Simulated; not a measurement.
# Co3W: two electronic states of one cell

An SCF can end in more than one state. Here Co3W, a thin film with vacuum on both sides, is run from each state found earlier: which lies lowest, and what else changes?

Method: DFT, r2SCAN, dipole correction along c and an applied field of 0.099 V/Å, plane waves, PAW.

## (1) Geometry

Cell: a = 5.028 Å, b = 4.173 Å, c = 20.441 Å, α = 90.00°, β = 90.00°, γ = 90.26°. Nearest neighbours (Å): Co1: 7 Co at 2.37 to 2.81, 3 W at 2.42 to 2.74; Co2: 2 W at 2.40 to 2.64, 5 Co at 2.61 to 2.71; Co3: 7 Co at 2.36 to 2.70, 3 W at 2.59 to 2.78; Co4: 2 Co at 2.14 to 2.33, 1 W at 2.28; Co5: 3 Co at 2.14 to 2.36, 1 W at 2.34; Co6: 7 Co at 2.33 to 2.81, 1 W at 2.69; W7: 2 Co at 2.28 to 2.34; W8: 5 Co at 2.40 to 2.64.

Structure file:

```
CELL_PARAMETERS angstrom
5.02835 0.00000 0.00000
-0.01915 -4.17273 0.00000
0.00000 0.00000 20.44088
ATOMIC_POSITIONS crystal
Co 0.94850 0.25280 0.46221
Co 0.21766 0.73775 0.41604
Co 0.47827 0.24824 0.46692
Co 0.50384 0.75454 0.54520
Co 0.27071 0.33935 0.56888
Co 0.04242 0.79998 0.53876
W 0.73166 0.32312 0.58417
W 0.74249 0.77953 0.41583
```

The states: A, Co1 up, Co2 down, Co3 up, Co4 down, Co5 up, Co6 down, W8 up (collinear spin); B, Co1 up, Co2 up, Co3 up, Co4 up, Co5 up, Co6 up, W7 down, W8 down (collinear spin). Each run reads its own saved solution as saved_state.

## (2) Run from state A

Input file input.yaml:

```yaml
crystal:
  lattice:
    - [5.028346, 0.0, 0.0]
    - [-0.019154, -4.172726, 0.0]
    - [0.0, 0.0, 20.44088488]
  atoms:
    - { symbol: Co, position: [0.948497, 0.252796, 0.46221155], spin: 3.0 }
    - { symbol: Co, position: [0.217664, 0.737746, 0.41604154], spin: -3.0 }
    - { symbol: Co, position: [0.478274, 0.248244, 0.46691844], spin: 3.0 }
    - { symbol: Co, position: [0.503844, 0.754542, 0.54520138], spin: -3.0 }
    - { symbol: Co, position: [0.270709, 0.33935, 0.56887977], spin: 3.0 }
    - { symbol: Co, position: [0.042421, 0.799979, 0.53876037], spin: -3.0 }
    - { symbol: W, position: [0.731663, 0.323117, 0.58416673], spin: 1.0 }
    - { symbol: W, position: [0.742493, 0.779528, 0.41583327], spin: -1.0 }
kpoints:
  mp_grid: { grid: [4, 4, 1], shift: [0.0, 0.5, 0.0] }
magnetization:
  spin_polarized: true
scf:
  occupations: { method: cold, width: 0.0287 }
  lower_state_search: "off"
  max_iter: 200
hamiltonian:
  pseudopotentials: { kind: paw }
  xc: r2scan
efield:
  axis: 3
  dipole_correction: true
  amplitude: 0.099
basis:
  ecutwfc: 500
  fft_grid_basis: typed
output:
  forces: true
  stress: true
  eigenvalues: true
  populations: true
  elf: true
  write_potential: true
  volumetric_format: npy
  dos:
    e_range: [-12, 8]
    de: 0.05
    projected: { site_lists: { Co: [Co], W: [W] } }
    method: { smearing: { sigma: 0.1, scheme: gaussian } }
  write_potential_components: true
checkpoint:
  read: saved_state
```

The log of the run (excerpt; [...] marks lines left out):

```text
Warning: RAYON_NUM_THREADS=2 ignored (pool sized by the plan → 2); use --threads N
[...]
Pseudopotentials: kind: paw
Pseudopotential: Co, paw, valence charge 17, recommended cutoff 500 eV (meta_gga), Co.paw
Pseudopotential: W, paw, valence charge 14, recommended cutoff 500 eV (meta_gga), W.paw
Functional definition: r2SCAN
[...]
Crystal: 8 atoms, lattice volume = 428.889 Å³
Basis set: ecut = 500 eV, 10903 PW (Γ), exchange–correlation on 160×128×600 points (64 copies of the dense FFT grid, shifted against one another)
Bands: 90, of which v1, the nominal top of the filled ones, is band 65 counted from 1 (64 counted from 0)
Symmetry: 1 space group operations
k-points: 8 of 16 (time reversal used)
[...]
Starting moments: Σ|m| = 20 μB on 8 of 8 sites; this step starts from the density that it was given
[...]
spin=Collinear: Resta preconditioning applied to the charge; magnetization (m = ρ↑ − ρ↓) channel mixes plain (no charge-response kernel on spin).
[...]
spin-set hold released at iteration 11 (site moments contracting): the magnetisation degrees of freedom join the quasi-Newton model from the next iteration; the mixer history was flushed
[...]
WARN: The output density's exchange-correlation potential varies sharply where the density is thin. Do not read a vacuum level from v_tot or v_xc, or from such a field of the output density. On a cell that repeats whose density bears no net charge and no dipole along the vacuum's axis use [...]
E sigma→0 (E₀):  -51571.950608 eV
Entropy (-TS):   0.001039 eV (0.130 meV/atom)
Fermi energy:    1.127651 eV
Step filling:    the computed levels leave a gap of 0.0590 eV = 2.1 smearing widths at the electron count; against every level under it full and every level over it empty, smearing changes F+E_penalty+E_count by +0.716 meV and its σ→0 estimate by +0.370 meV
Dipole field:    D = 0.052011 V/Å  (p = 0.123276 e·Å, saw-weighted, corrected)
Work function:   not extracted (applied field tilts the vacuum); planar V_es + V_field profile in the machine report
Levels:          The Fermi level and band energies are counted from a zero that moves with the ramp; work functions are not
[...]
--- Forces (eV/Å), atoms counted from 1 ---
  atom   1  Co     0.52987984    -0.46429884     0.35788989
  atom   2  Co     0.18099558    -0.18463771     1.09954894
  atom   3  Co    -0.16750629    -0.27095637    -0.46626533
  atom   4  Co     1.69000687    -3.09336448    -1.25050175
  atom   5  Co    -1.95221730     2.81819320     0.84453147
  atom   6  Co    -1.45083984    -0.34441935    -0.62106946
  atom   7  W      1.42965637     1.19431337    -2.28855512
  atom   8  W     -0.26003995     0.34520867     2.32445985
[...]
--- Stress (GPa, compression-positive) ---
       -4.514218      -0.191015      -0.013536
       -0.190840      -3.738822       1.179143
       -0.013681       1.179135      -3.826564
  P = ⅓ Tr σ = -4.0265 GPa (-40.265 kbar)
--- Band table (eV; the first three rows and the last of 16) ---
[...]
--- Löwdin populations: 8 sites ---
  site symbol       q [e]    m [muB]
     0     Co     16.7279     1.4762
     1     Co     16.6900    -1.8895
     2     Co     16.6798     1.7363
     3     Co     16.7670    -1.2126
     4     Co     16.7730     1.5346
     5     Co     16.6850    -1.7352
     6      W     13.9891    -0.0125
     7      W     14.0126     0.5953
  spilling = 0.012889 (of n_electrons = 130.000000)
```

It took 4.2 min on 2 threads of an Arm CPU, shared host; peak memory 1.8 GiB.

## (3) What state A looks like

States per cell by energy window, from dos.tsv and pdos.tsv (Gaussian smearing of 0.1 eV; eV from the Fermi level):

```
from    to  total    up  down  Co s   Co d   W d
-8.0  -7.0   0.75  0.37  0.37  0.57   0.01  0.01
-7.0  -6.0   1.25  0.62  0.62  0.86   0.07  0.07
-6.0  -5.0   2.03  1.10  0.93  0.79   0.58  0.27
-5.0  -4.0   8.91  4.77  4.16  1.08   5.99  1.27
-4.0  -3.0  13.62  6.61  7.01  0.52  10.87  1.71
-3.0  -2.0  13.83  6.27  7.57  0.52  10.89  1.87
-2.0  -1.0  14.18  7.45  6.71  0.79  10.21  2.52
-1.0   0.0  11.18  6.00  5.17  0.58   7.69  2.09
 0.0   1.0   9.49  4.85  4.63  0.39   5.34  2.95
 1.0   2.0  12.87  6.17  6.70  0.72   6.11  5.00
 2.0   3.0   3.20  1.47  1.73  0.55   0.80  0.78
 3.0   4.0   3.47  1.74  1.73  0.70   0.45  0.56
 4.0   5.0   3.64  1.79  1.84  0.27   0.22  0.19
```

Gathered by element (positive charge: electrons given up): Löwdin charges also hold the electrons that the projection spills.

```
element  atoms  Löwdin charge (e)  sphere moment, size (μB)
     Co      6     +0.23 to +0.32              1.23 to 1.82
      W      2     -0.01 to +0.01              0.00 to 0.32
```

The Löwdin projection spills 1.3 % of the electrons and depends on the orbitals chosen; where it disagrees with Bader's partition, neither is an observable.

The main site moments: Co1 up, Co2 down, Co3 up, Co4 down, Co5 up, Co6 down, W8 up.

## (4) Run from state B

input.yaml: that of step 2 with these lines changed.

```diff
@@ -7,9 +7,9 @@
     - { symbol: Co, position: [0.948497, 0.252796, 0.46221155], spin: 3.0 }
-    - { symbol: Co, position: [0.217664, 0.737746, 0.41604154], spin: -3.0 }
+    - { symbol: Co, position: [0.217664, 0.737746, 0.41604154], spin: 3.0 }
     - { symbol: Co, position: [0.478274, 0.248244, 0.46691844], spin: 3.0 }
-    - { symbol: Co, position: [0.503844, 0.754542, 0.54520138], spin: -3.0 }
+    - { symbol: Co, position: [0.503844, 0.754542, 0.54520138], spin: 3.0 }
     - { symbol: Co, position: [0.270709, 0.33935, 0.56887977], spin: 3.0 }
-    - { symbol: Co, position: [0.042421, 0.799979, 0.53876037], spin: -3.0 }
+    - { symbol: Co, position: [0.042421, 0.799979, 0.53876037], spin: 3.0 }
     - { symbol: W, position: [0.731663, 0.323117, 0.58416673], spin: 1.0 }
-    - { symbol: W, position: [0.742493, 0.779528, 0.41583327], spin: -1.0 }
+    - { symbol: W, position: [0.742493, 0.779528, 0.41583327], spin: 1.0 }
 kpoints:
```

The log of the run (excerpt; [...] marks lines left out):

```text
Warning: RAYON_NUM_THREADS=2 ignored (pool sized by the plan → 2); use --threads N
[...]
[... 4 set-up lines as earlier in the session ...]
[...]
Crystal: 8 atoms, lattice volume = 428.889 Å³
Basis set: ecut = 500 eV, 10903 PW (Γ), exchange–correlation on 160×128×600 points (64 copies of the dense FFT grid, shifted against one another)
Bands: 90, of which v1, the nominal top of the filled ones, is band 65 counted from 1 (64 counted from 0)
[... 1 set-up line as earlier in the session ...]
k-points: 8 of 16 (time reversal used)
[...]
Starting moments: Σ|m| = 20 μB on 8 of 8 sites; this step starts from the density that it was given
[...]
spin=Collinear: Resta preconditioning applied to the charge; magnetization (m = ρ↑ − ρ↓) channel mixes plain (no charge-response kernel on spin).
[...]
WARN: The output density's exchange-correlation potential varies sharply where the density is thin. Do not read a vacuum level from v_tot or v_xc, or from such a field of the output density. On a cell that repeats whose density bears no net charge and no dipole along the vacuum's axis use [...]
--- Forces (eV/Å), atoms counted from 1 ---
  atom   1  Co     1.08991597    -0.30254687     0.12393779
  atom   2  Co     0.43466857    -0.24902692     1.51818178
  atom   3  Co    -0.55375379    -0.11520616    -0.65006732
  atom   4  Co     1.24317761    -2.66259392    -1.10162932
  atom   5  Co    -2.12154665     2.27778477     0.33704957
  atom   6  Co    -0.96344318    -0.35670286    -0.41553902
  atom   7  W      1.60950010     1.02473474    -1.88525915
  atom   8  W     -0.73858478     0.38362152     2.07336669
[...]
--- Stress (GPa, compression-positive) ---
       -3.889965      -0.139716       0.083904
       -0.139818      -4.828328       0.861541
        0.083893       0.861790      -3.715139
  P = ⅓ Tr σ = -4.1445 GPa (-41.445 kbar)
--- Band table (eV; the first three rows and the last of 16) ---
[...]
--- Löwdin populations: 8 sites ---
  site symbol       q [e]    m [muB]
     0     Co     16.7250     1.4929
     1     Co     16.7185     1.7755
     2     Co     16.6853     1.7190
     3     Co     16.7855     1.2950
     4     Co     16.7841     1.6743
     5     Co     16.6921     1.7843
     6      W     13.9200    -1.6233
     7      W     13.9601    -1.7195
  spilling = 0.013304 (of n_electrons = 130.000000)
```

Wall time 4.3 min (2 threads of an Arm CPU, shared host); peak memory 1.8 GiB.

## (5) What state B looks like

States per cell by energy window, from dos.tsv and pdos.tsv (Gaussian smearing of 0.1 eV; eV from the Fermi level):

```
from    to  total     up  down  Co s   Co d   W d
-8.0  -7.0   0.67   0.37  0.30  0.51   0.01  0.01
-7.0  -6.0   1.22   0.62  0.60  0.83   0.07  0.07
-6.0  -5.0   2.77   1.69  1.08  0.94   1.00  0.36
-5.0  -4.0   8.65   6.49  2.15  0.94   5.91  1.27
-4.0  -3.0  13.22   8.45  4.76  0.54   9.97  2.11
-3.0  -2.0  17.35  11.18  6.15  0.51  13.94  2.32
-2.0  -1.0  12.25   4.69  7.56  0.72   9.40  1.50
-1.0   0.0   9.41   2.48  6.94  0.65   5.93  1.99
 0.0   1.0  10.65   3.32  7.34  0.45   6.45  3.09
 1.0   2.0  11.96   4.96  6.97  0.65   5.17  5.02
 2.0   3.0   3.37   1.49  1.88  0.59   0.78  0.78
 3.0   4.0   3.21   1.62  1.59  0.65   0.40  0.56
 4.0   5.0   3.53   1.81  1.73  0.31   0.22  0.20
```

By element, from the tables in the log (a charge is positive for electrons lost): Löwdin charges also hold the electrons that the projection spills.

```
element  atoms  Löwdin charge (e)  sphere moment, size (μB)
     Co      6     +0.21 to +0.31              1.28 to 1.78
      W      2     +0.04 to +0.08              0.83 to 0.94
```

Löwdin charges rest on a small set of atomic orbitals that misses 1.3 % of the electrons, so they need not add up to the cell's charge and can differ from Bader's even in sign.

The main site moments: Co1 up, Co2 up, Co3 up, Co4 up, Co5 up, Co6 up, W7 down, W8 down.

## (6) The states side by side

```
state  free energy (meV/atom)  largest site moment (μB)  size of the net moment (μB/cell)  gap (eV)  pressure (GPa)  largest force (eV/Å)  SCF cycles
    A                    52.5                      1.82                              0.51     metal            -4.0                  3.74          26
    B                     0.0                      1.78                              6.00     metal            -4.1                  3.14          26
```

**Reading.** State B wins by 52.5 meV per atom over A. The atoms are far from rest (forces to 3.7 eV/Å), so order and character hold for this geometry alone. Every run converged, so convergence alone does not show that a state is the lowest.

Keep in mind: the exchange-correlation potential is rough where the density is thin; the k mesh is coarse for a cell without a gap; stress is the mean over slab and vacuum.
